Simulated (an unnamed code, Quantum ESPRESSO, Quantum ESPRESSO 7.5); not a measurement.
**Ballistic transmission: 1 layers of Mo in Pd(100), on the host's sites**

How well does the junction conduct in the ballistic limit? It is: 1 layers of Mo in Pd(100), on the host's sites.

Main program and level: Quantum ESPRESSO 7.5; plane-wave DFT, PBEsol, GBRV ultrasoft pseudopotentials (cross-check by the unnamed code with PAW datasets).

## Step 1: Starting point

The cell holds 18 atoms: 17 Pd and 1 Mo. Cell: a = 2.786 Å, b = 2.786 Å, c = 35.523 Å, α = 90.0°, β = 90.0°, γ = 90.0°. It derives from Pd. Regions: left lead, 8 atoms (8 Pd); channel, 2 atoms (1 Mo and 1 Pd); right lead, 8 atoms (8 Pd). The structure is stacked along c, and the current runs across the ab planes.

## Step 2: Self-consistent run

One periodic cell holds a stretch of lead, the junction and more lead; the atoms stay as built.

The input, scf.in:

```
&control
  prefix = 'scf'
  outdir = './out'
  pseudo_dir = './pseudo'
  calculation = 'scf'
  tprnfor = .true.
/
&system
  ibrav = 0
  nat = 18
  ntyp = 2
  ecutwfc = 40
  ecutrho = 200
  occupations = 'smearing'
  smearing = 'mv'
  degauss = 0.01
/
&electrons
  conv_thr = 1e-07
  mixing_beta = 0.25
  electron_maxstep = 120
  mixing_mode = 'local-TF'
/
ATOMIC_SPECIES
  Pd  106.4200  pd_pbesol_v1.4.uspp.F.UPF
  Mo  95.9500  mo_pbesol_v1.uspp.F.UPF
CELL_PARAMETERS angstrom
  2.78600071787500 0.00000000000000 0.00000000000000
  0.00000000000000 2.78600071787500 0.00000000000000
  0.00000000000000 0.00000000000000 35.52267901775362
ATOMIC_POSITIONS crystal
  Pd  0.000000000000 0.000000000000 0.000000000000
  Pd  0.500000000000 0.500000000000 0.055457528950
  Pd  0.000000000000 0.000000000000 0.110915057900
  Pd  0.500000000000 0.500000000000 0.166372586849
  Pd  0.000000000000 0.000000000000 0.221830115799
  Pd  0.500000000000 0.500000000000 0.277287644749
  Pd  0.000000000000 0.000000000000 0.332745173699
  Pd  0.500000000000 0.500000000000 0.388202702648
  Mo  0.000000000000 0.000000000000 0.444542471050
  Pd  0.500000000000 0.500000000000 0.500882239452
  Pd  0.000000000000 0.000000000000 0.556339768402
  Pd  0.500000000000 0.500000000000 0.611797297352
  Pd  0.000000000000 0.000000000000 0.667254826301
  Pd  0.500000000000 0.500000000000 0.722712355251
  Pd  0.000000000000 0.000000000000 0.778169884201
  Pd  0.500000000000 0.500000000000 0.833627413151
  Pd  0.000000000000 0.000000000000 0.889084942100
  Pd  0.500000000000 0.500000000000 0.944542471050
K_POINTS automatic
  9 9 1 0 0 0
```

On the command line:

```console
OMP_NUM_THREADS=1 mpirun -n 4 pw.x -nk 4 -in scf.in > scf.out
```

What it wrote:

```text
Program PWSCF v.7.5 starts
[citation notice left out]

     Parallel version (MPI & OpenMP), running on       4 processor cores
     Number of MPI processes:                 4
     Threads/MPI process:                     1

     MPI processes distributed on     1 nodes
[...]
Current dimensions of program PWSCF are:
     Max number of different atomic species (ntypx) = 10
     Max number of k-points (npk) =  40000
     Max angular momentum in pseudopotentials (lmaxx) =  4
     Message from routine setup:
     using ibrav=0 with symmetry is DISCOURAGED, use correct ibrav instead

     K-points division:     npool     =       4
     Subspace diagonalization in iterative solution of the eigenvalue problem:
     a serial algorithm will be used

     G-vector sticks info
     --------------------
     sticks:   dense  smooth     PW     G-vecs:    dense   smooth      PW
     Sum         437     349    109                88875    63579   11075

     Using Slab Decomposition

     bravais-lattice index     =            0
     lattice parameter (alat)  =       5.2648  a.u.
     unit-cell volume          =    1860.6503 (a.u.)^3
     number of atoms/cell      =           18
     number of atomic types    =            2
     number of electrons       =       286.00
     number of Kohn-Sham states=          172
     kinetic-energy cutoff     =      40.0000  Ry
     charge density cutoff     =     200.0000  Ry
     scf convergence threshold =      1.0E-07
     mixing beta               =       0.2500
     number of iterations used =            8  local-TF  mixing
     Exchange-correlation= SLA  PW   PSX  PSC
                           (   1   4  10   8   0   0   0)

     celldm(1)=   5.264778  celldm(2)=   0.000000  celldm(3)=   0.000000
     celldm(4)=   0.000000  celldm(5)=   0.000000  celldm(6)=   0.000000

     crystal axes: (cart. coord. in units of alat)
               a(1) = (   1.000000   0.000000   0.000000 )
               a(2) = (   0.000000   1.000000   0.000000 )
               a(3) = (   0.000000   0.000000  12.750420 )

     reciprocal axes: (cart. coord. in units 2 pi/alat)
               b(1) = (  1.000000  0.000000  0.000000 )
               b(2) = (  0.000000  1.000000  0.000000 )
               b(3) = (  0.000000  0.000000  0.078429 )

     PseudoPot. # 1 for Pd read from file:
     ./pseudo/pd_pbesol_v1.4.uspp.F.UPF
     Pseudo is Ultrasoft + core correction, Zval = 16.0
     Generated by new atomic code, or converted to UPF format
     Using radial grid of  887 points,  6 beta functions with:
                l(1) =   0
                l(2) =   0
                l(3) =   1
                l(4) =   1
                l(5) =   2
                l(6) =   2
     Q(r) pseudized with  8 coefficients,  rinner =    1.130   1.130   1.130
                                                       1.130   1.130

     PseudoPot. # 2 for Mo read from file:
     ./pseudo/mo_pbesol_v1.uspp.F.UPF
     Pseudo is Ultrasoft + core correction, Zval = 14.0
     Generated by new atomic code, or converted to UPF format
     Using radial grid of  889 points,  6 beta functions with:
                l(1) =   0
                l(2) =   0
                l(3) =   1
                l(4) =   1
                l(5) =   2
                l(6) =   2
     Q(r) pseudized with  6 coefficients,  rinner =    1.000   1.000   1.000
                                                       1.000   1.000

     atomic species   valence    mass     pseudopotential
     Pd               16.00   106.42000     Pd( 1.00)
     Mo               14.00    95.95000     Mo( 1.00)

      8 Sym. Ops. (no inversion) found

   Cartesian axes

     site n.     atom                  positions (alat units)
         1        Pd     tau(   1) = (   0.0000000   0.0000000   0.0000000  )
         2        Pd     tau(   2) = (   0.5000000   0.5000000   0.7071068  )
         3        Pd     tau(   3) = (   0.0000000   0.0000000   1.4142136  )
         4        Pd     tau(   4) = (   0.5000000   0.5000000   2.1213203  )
         5        Pd     tau(   5) = (   0.0000000   0.0000000   2.8284271  )
         6        Pd     tau(   6) = (   0.5000000   0.5000000   3.5355339  )
         7        Pd     tau(   7) = (   0.0000000   0.0000000   4.2426407  )
         8        Pd     tau(   8) = (   0.5000000   0.5000000   4.9497475  )
         9        Mo     tau(   9) = (   0.0000000   0.0000000   5.6681032  )
        10        Pd     tau(  10) = (   0.5000000   0.5000000   6.3864589  )
        11        Pd     tau(  11) = (   0.0000000   0.0000000   7.0935657  )
        12        Pd     tau(  12) = (   0.5000000   0.5000000   7.8006724  )
        13        Pd     tau(  13) = (   0.0000000   0.0000000   8.5077792  )
        14        Pd     tau(  14) = (   0.5000000   0.5000000   9.2148860  )
        15        Pd     tau(  15) = (   0.0000000   0.0000000   9.9219928  )
        16        Pd     tau(  16) = (   0.5000000   0.5000000  10.6290996  )
        17        Pd     tau(  17) = (   0.0000000   0.0000000  11.3362063  )
        18        Pd     tau(  18) = (   0.5000000   0.5000000  12.0433131  )

     number of k points=    15  Marzari-Vanderbilt smearing, width (Ry)=  0.0100
                       cart. coord. in units 2pi/alat
        k(    1) = (   0.0000000   0.0000000   0.0000000), wk =   0.0246914
        k(    2) = (   0.0000000   0.1111111   0.0000000), wk =   0.0987654
        k(    3) = (   0.0000000   0.2222222   0.0000000), wk =   0.0987654
        k(    4) = (   0.0000000   0.3333333   0.0000000), wk =   0.0987654
        k(    5) = (   0.0000000   0.4444444   0.0000000), wk =   0.0987654
        k(    6) = (   0.1111111   0.1111111   0.0000000), wk =   0.0987654
        k(    7) = (   0.1111111   0.2222222   0.0000000), wk =   0.1975309
        k(    8) = (   0.1111111   0.3333333   0.0000000), wk =   0.1975309
        k(    9) = (   0.1111111   0.4444444   0.0000000), wk =   0.1975309
        k(   10) = (   0.2222222   0.2222222   0.0000000), wk =   0.0987654
[...]
k(   15) = (   0.4444444   0.4444444   0.0000000), wk =   0.0987654

     Dense  grid:    88875 G-vectors     FFT dimensions: (  24,  24, 320)

     Smooth grid:    63579 G-vectors     FFT dimensions: (  24,  24, 288)

     Estimated max dynamical RAM per process >     329.45 MB

     Estimated total dynamical RAM >       1.22 GB

     Initial potential from superposition of free atoms

     starting charge     277.4989, renormalised to     286.0000

     negative rho (up, down):  1.272E+00 0.000E+00
[...]
16.2348  16.2999  16.3537  16.4400  16.4870  16.5835  16.6315  16.7666
    16.7834  16.7839  16.7925  16.8535  16.8889  16.9310  16.9480  16.9569
    16.9745  17.0877  17.1318  17.2258  17.2909  17.4545  17.5864  17.5962
    17.7281  17.7883  17.8180  17.8416  17.9014  17.9031  17.9468  17.9485
    18.6268  18.6651  19.8795  19.9208  19.9773  20.0696  21.6157  21.7104
    23.2917  23.4022  24.3132  26.4826  26.7246  26.7247  27.3691  27.4135
    28.3152  28.3976  28.4603  29.4371

          k = 0.0000 0.3333 0.0000 (  7964 PWs)   bands (ev):

   -43.1193 -32.3887 -32.3877 -32.3422 -32.3407 -32.1788 -32.1787 -31.9855
   -31.9849 -31.9759 -31.9747 -31.9577 -31.9574 -31.9353 -31.9334 -31.9136
   -31.9122 -31.8972 -31.8905 -31.8727 -31.8681 -31.8494 -31.8484 -31.8421
   -31.8205 -31.7931 -31.7689 -31.7549 -31.7522 -31.7485 -31.7467 -31.7381
   -31.7333 -31.7299 -31.7231 -31.7229 -31.7210 -31.7196 -31.7178 -31.7106
   -31.7081 -31.7062 -31.7032 -31.6983 -31.6974 -31.6963 -31.6931 -31.6891
   -31.6793 -31.6792 -31.6559 -31.6559 -17.3881 -17.2634 -16.7382  12.6970
    12.7594  12.8627  12.8987  12.9161  12.9333  12.9553  12.9898  13.0361
    13.0805  13.1042  13.3037  13.3294  13.5115  13.5476  13.6430  13.7069
    13.7305  14.3225  14.3279  14.4336  14.4557  14.4986  14.5514  14.6575
    14.7297  14.7542  14.7977  14.9163  15.0007  15.1357  15.2167  15.2438
    15.2721  15.3022  15.3130  15.3155  15.3322  15.3395  15.3527  15.3639
    15.4026  15.4147  15.4215  15.4439  15.4536  15.4572  15.4580  15.4620
    15.5053  15.5145  15.5849  15.6081  15.6230  15.7036  15.7298  15.7311
    15.8336  15.8650  15.9008  15.9741  16.0296  16.0524  16.0619  16.1637
    16.1734  16.2926  16.3229  16.3314  16.3748  16.3775  16.4893  16.5218
    16.5882  16.6602  16.8711  17.0128  17.2527  17.3118  17.3485  17.3829
    17.4470  17.4601  17.5481  17.5766  17.5886  17.6423  17.6899  17.7089
    17.7176  17.8194  17.8231  17.8462  17.8828  17.8843  17.9968  18.6661
    19.3267  19.3451  19.4445  19.9802  20.9191  20.9749  22.5848  22.6747
    23.6108  23.6661  23.8980  25.1085  25.1457  25.4804  25.5306  25.7836
    25.8552  26.5753  26.8027  26.8246

          k = 0.0000 0.4444 0.0000 (  7936 PWs)   bands (ev):

   -43.0996 -32.3861 -32.3852 -32.3837 -32.3828 -32.1748 -32.1747 -32.0166
   -32.0163 -32.0065 -32.0061 -31.9890 -31.9885 -31.9669 -31.9663 -31.9472
   -31.9467 -31.9265 -31.9239 -31.9200 -31.9060 -31.9019 -31.8334 -31.8126
   -31.7880 -31.7781 -31.7687 -31.7607 -31.7533 -31.7375 -31.7343 -31.7304
   -31.7299 -31.7277 -31.7237 -31.7207 -31.7191 -31.7188 -31.7169 -31.7136
   -31.7130 -31.7130 -31.7093 -31.7072 -31.7053 -31.7053 -31.7038 -31.7037
   -31.6964 -31.6964 -31.6616 -31.6616 -17.5553 -17.2434 -16.7226  12.6836
    12.7038  12.8602  12.8627  12.9031  12.9126  13.0485  13.0573  13.1527
    13.1599  13.3934  13.3940  13.5637  13.5757  13.8137  13.8443  13.9482
    14.1081  14.4382  14.4869  14.6105  14.6816  14.7336  14.7383  14.8302
    14.8449  14.9035  14.9376  14.9603  15.0057  15.0689  15.1044  15.1087
    15.1296  15.1480  15.1482  15.1577  15.1770  15.1784  15.1914  15.1956
    15.2277  15.2317  15.2360  15.2581  15.3176  15.3336  15.3393  15.3819
    15.4443  15.4471  15.6162  15.6255  15.7837  15.7880  15.9031  15.9278
    15.9696  15.9864  15.9887  16.0958  16.1233  16.1442  16.3208  16.3739
    16.6476  16.6656  16.7013  16.7830  16.9590  17.0170  17.0234  17.0799
    17.1309  17.2614  17.3000  17.3206  17.4064  17.4911  17.5063  17.6382
    17.6516  17.7732  17.7756  17.7936  17.8411  17.8423  17.9425  18.3266
    18.3806  18.4948  18.6325  18.8573  18.9700  19.0595  19.0815  19.1290
    19.3590  19.3875  19.7170  20.0039  20.3581  20.5314  20.9412  21.0493
    21.1517  21.1770  22.5386  24.9611  24.9617  25.1109  25.1941  25.6014
    25.6859  25.9535  26.0015  26.6625

          k = 0.1111 0.1111 0.0000 (  8009 PWs)   bands (ev):

   -43.1653 -32.3983 -32.3969 -32.2152 -32.2149 -32.2131 -32.2129 -31.9751
   -31.9686 -31.9546 -31.9337 -31.9124 -31.8911 -31.8699 -31.8463 -31.8236
   -31.8222 -31.8175 -31.8069 -31.7995 -31.7983 -31.7922 -31.7914 -31.7790
   -31.7785 -31.7754 -31.7691 -31.7640 -31.7609 -31.7606 -31.7490 -31.7488
   -31.7465 -31.7346 -31.7322 -31.7280 -31.7199 -31.7143 -31.7139 -31.7071
   -31.6985 -31.6942 -31.6862 -31.6848 -31.6755 -31.6724 -31.6622 -31.6622
   -31.6600 -31.6598 -31.6542 -31.6542 -17.3102 -16.8822 -16.8747  11.3681
    11.5482  11.5919  11.9325  11.9509  12.4908  12.5459  12.9340  13.0957
    13.1445  13.1852  13.1895  13.2413  13.3116  13.3488  13.3645  13.3822
    13.4699  13.5212  13.5330  13.5988  13.6222  13.6247  13.6833  13.7731
    13.9619  14.0634  14.2701  14.3764  14.5689  14.6576  14.7677  14.8234
    14.8430  14.8829  14.8883  15.1968  15.2453  15.3468  15.3703  15.3774
    15.4386  15.4425  15.4487  15.4592  15.4778  15.4805  15.5082  15.5216
    15.5267  15.5333  15.6298  15.6625  15.7349  15.8107  15.9553  16.0936
    16.1223  16.1665  16.2447  16.2448  16.3171  16.3359  16.3514  16.4168
    16.4252  16.4383  16.4690  16.5400  16.5889  16.6078  16.6203  16.7587
    16.7698  16.7993  16.8464  16.8603  16.8801  16.9341  17.0339  17.1182
    17.1267  17.1859  17.2691  17.3288  17.3383  17.3947  17.4340  17.4362
    17.4573  17.4966  17.6415  17.7589  17.8245  17.8825  18.0208  18.1167
    18.3458  18.6178  19.3118  19.6181  19.6496  20.1863  20.8048  20.9461
    22.1851  22.3275  23.0217  28.2303  29.0424  29.1832  29.8054  30.0512
    30.0660  30.1060  30.3146  30.3304

[...]
the Fermi energy is    17.8724 ev

!    total energy              =   -3516.21153763 Ry
     estimated scf accuracy    <       0.00000006 Ry
     smearing contrib. (-TS)   =       0.00156789 Ry
     internal energy E=F+TS    =   -3516.21310552 Ry

     The total energy is F=E-TS. E is the sum of the following terms:
     one-electron contribution =    -833.76904482 Ry
     hartree contribution      =     650.03259451 Ry
     xc contribution           =    -547.96616492 Ry
     ewald contribution        =   -2784.51049030 Ry

     convergence has been achieved in  28 iterations

     negative rho (up, down):  1.290E+00 0.000E+00

     Forces acting on atoms (cartesian axes, Ry/au):

     atom    1 type  1   force =     0.00000000    0.00000000   -0.00037950
     atom    2 type  1   force =     0.00000000    0.00000000    0.00031099
     atom    3 type  1   force =     0.00000000    0.00000000    0.00010412
     atom    4 type  1   force =     0.00000000    0.00000000    0.00093597
     atom    5 type  1   force =     0.00000000    0.00000000   -0.00167718
     atom    6 type  1   force =     0.00000000    0.00000000   -0.00443911
     atom    7 type  1   force =     0.00000000    0.00000000   -0.00741066
     atom    8 type  1   force =     0.00000000    0.00000000    0.03217451
     atom    9 type  2   force =     0.00000000    0.00000000    0.00001458
     atom   10 type  1   force =     0.00000000    0.00000000   -0.03219951
     atom   11 type  1   force =     0.00000000    0.00000000    0.00740546
     atom   12 type  1   force =     0.00000000    0.00000000    0.00445765
     atom   13 type  1   force =     0.00000000    0.00000000    0.00167747
     atom   14 type  1   force =     0.00000000    0.00000000   -0.00095744
     atom   15 type  1   force =     0.00000000    0.00000000   -0.00010524
     atom   16 type  1   force =     0.00000000    0.00000000   -0.00028844
     atom   17 type  1   force =     0.00000000    0.00000000    0.00038441
     atom   18 type  1   force =     0.00000000    0.00000000   -0.00000806

     Total force =     0.047215     Total SCF correction =     0.002350

[...]
=------------------------------------------------------------------------------=
   JOB DONE.
=------------------------------------------------------------------------------=
```

Elapsed: 4.6 min, on 4 MPI ranks of Intel Xeon 6975P-C (Granite Rapids), shared host; peak memory 1.5 GiB; 18 min of CPU time.

Read from the output:

```
free energy  : -47840.4951 eV
Fermi energy : 17.87 eV
```

The program's own clock; routines nest. Time by routine:

```tsv
routine	wall time (s)	calls
PWSCF	272.5	1
electrons	264.1	1
c_bands	224.1	28
cegterg	192.6	112
h_psi	102.1	358
fftw	64.62	104968
vloc_psi	64.53	358
sum_band	32.94	28
calbec	27.64	486
h_psi:calbec	18.34	358
add_vuspsi	17.47	358
s_psi	17.4	358
cdiaghg	9.68	354
init_run	6.07	1
```

The run needed 28 iterations to bring the estimated error under 1e-07 Ry; the largest force on any atom, held or free, is 0.83 eV/Å.

[end of part 1 of 4]

[Logs are printed without paths, hosts, clocks, repeated set-up lines and the standing remarks that a program may print on its own settings, such as how far it seeks lower states.]

[Hosts, paths, dates, database ids (printed as entryN), source tags and the programs' standing remarks are cut or masked in the printed files.]

[Maps of the electrostatic potential energy from the unnamed code leave out the sawtooth potential of an applied field or a dipole correction, so their vacuum need not be flat; planar profiles and work functions include it.]
